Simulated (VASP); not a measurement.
# LiF: G0W0 on PBE, by k mesh and long-wave term of the screening

LiF, Fm-3m (no. 225), 2 atoms in the cell. PBE, GW; PAW potentials F_GW, Li_GW (PBE set).

| k mesh | Long-wave term of the screening | Quasiparticle gap on the mesh (eV) | Gap of the starting point on the mesh (eV) | Quasiparticle gap at the zone centre (eV) | Starting gap at the zone centre (eV) | Correction of the gap between the band edges on the mesh (eV) | Time (s) |
|---|---|---|---|---|---|---|---|
| 3 × 3 × 3 | perturbation theory (k.p) | 13.34 | 9.03 | 13.34 | 9.03 | 4.31 | 7.5 |
| 3 × 3 × 3 | finite differences along k (LPEAD) | 13.47 | 9.03 | 13.47 | 9.03 | 4.44 | 7.3 |
| 4 × 4 × 4 | perturbation theory (k.p) | 13.33 | 9.04 | 13.33 | 9.04 | 4.29 | 11 |
| 4 × 4 × 4 | finite differences along k (LPEAD) | 13.35 | 9.04 | 13.35 | 9.04 | 4.31 | 11 |
| 6 × 6 × 6 | perturbation theory (k.p) | 13.29 | 9.05 | 13.29 | 9.05 | 4.24 | 30 |
| 6 × 6 × 6 | finite differences along k (LPEAD) | 13.29 | 9.05 | 13.29 | 9.05 | 4.25 | 31 |

Limits: rows 1, 2: the gaps are those between levels on the mesh, so a band edge that lies off it isn't seen; an odd mesh misses the points of the zone boundary, where band edges often lie; rows 3, 4, 5, 6: the gaps are those between levels on the mesh, so a band edge that lies off it isn't seen.

## Input of the first row

INCAR.step1:
```
PREC = Accurate
ENCUT = 600
ISMEAR = 0
SIGMA = 0.05
LASPH = True
LREAL = False
GGA = PE
ALGO = Normal
EDIFF = 1E-8
NELM = 150
LWAVE = True
LCHARG = False
KPAR = 4
```

INCAR.step2, as INCAR.step1 but for:
```
- ALGO = Normal
- NELM = 150
+ ALGO = Exact
+ NELM = 1
+ ISTART = 1
+ NBANDS = 44
+ LOPTICS = True
```

INCAR.step3:
```
PREC = Accurate
ENCUT = 600
ISMEAR = 0
SIGMA = 0.05
LASPH = True
LREAL = False
GGA = PE
ALGO = EVGW0
NBANDS = 44
NBANDSGW = 8
ENCUTGW = 130
NOMEGA = 50
PRECFOCK = Fast
ISTART = 1
LWAVE = False
LCHARG = False
NELMGW = 1
OMEGAMAX = 20
KPAR = 4
```

KPOINTS:
```
k-points
0
Gamma
  3 3 3
```

POSCAR:
```
LiF
1.0
    0.0000000000      2.0140000000      2.0140000000
    2.0140000000      0.0000000000      2.0140000000
    2.0140000000      2.0140000000      0.0000000000
F Li
1 1
Direct
    0.5000000000      0.5000000000      0.5000000000
    0.0000000000      0.0000000000      0.0000000000
```

Commands (each step's output is kept before the next begins):
```
cat potpaw_PBE.64/F_GW/POTCAR potpaw_PBE.64/Li_GW/POTCAR > POTCAR
cp INCAR.step1 INCAR
mpirun -np 4 vasp_std > vasp.out
cp INCAR.step2 INCAR
mpirun -np 4 vasp_std > vasp.out
cp INCAR.step3 INCAR
mpirun -np 4 vasp_std > vasp.out
```

Changes of the last row against the first:
```
(step 2)
+ LPEAD = True
(KPOINTS)
-  3 3 3
+  6 6 6
```

VASP 6.6.1 took 7.5 s on 4 cores (Intel Xeon 6975P-C (Granite Rapids)), a shared host.
